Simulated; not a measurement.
Method: DFT PBE, scalar-relativistic, plane waves, PAW. All cells share a 420 eV cutoff and Γ-centred k meshes spaced at most about 0.3 Å⁻¹ (about 0.25 or finer for metals, 2π included). No spin polarisation.

Temperature and zero-point effects are left out.

Question: Which of these relaxed structures of Sn₄Ge₃ is the lowest in energy?
A.

```
Sn Ge
1.0
     2.06963    1.19490   11.88669
    -2.06963    1.19490   11.88669
     0.00000   -2.38980   11.88669
Sn Ge
4 3
Direct
  0.13695 0.13695 0.13695
  0.86305 0.86305 0.86305
  0.71256 0.71256 0.71256
  0.28744 0.28744 0.28744
  0.42725 0.42725 0.42725
  0.57275 0.57275 0.57275
  0.00000 0.00000 0.00000
```

B.

```
Sn Ge
1.0
     5.79125    0.00000    0.00000
    -2.89563    5.01537    0.00000
     0.00000    0.00000    5.94433
Sn Ge
4 3
Direct
  0.00000 0.00000 0.25091
  0.00000 0.00000 0.74909
  0.33333 0.66667 0.50000
  0.66667 0.33333 0.50000
  0.00000 0.50000 0.00000
  0.50000 0.00000 0.00000
  0.50000 0.50000 0.00000
```

Answer: A. The other, B, lies 76 meV/atom higher. Forms: A R-3m; B P6/mmm. Counting Ge atoms around Sn (those within 1.25 times the shortest such distance or 1.15 times the sum of covalent radii, 1.27 where that leaves under three; the shortest distance is added where it exceeds 1.18 times the sum of covalent radii; a slash parts the counts of unlike sites): A has Sn 3/6; B has Sn 6 from 3.3 Å/6 from 3.4 Å. Both come from invented guesses. Even the lowest of the cells shown lies +0.14 eV/atom against the elements.

Cells relaxed within their symmetry can be saddle points. Some types were kept out of the candidates beforehand, so the set may lack a known form.
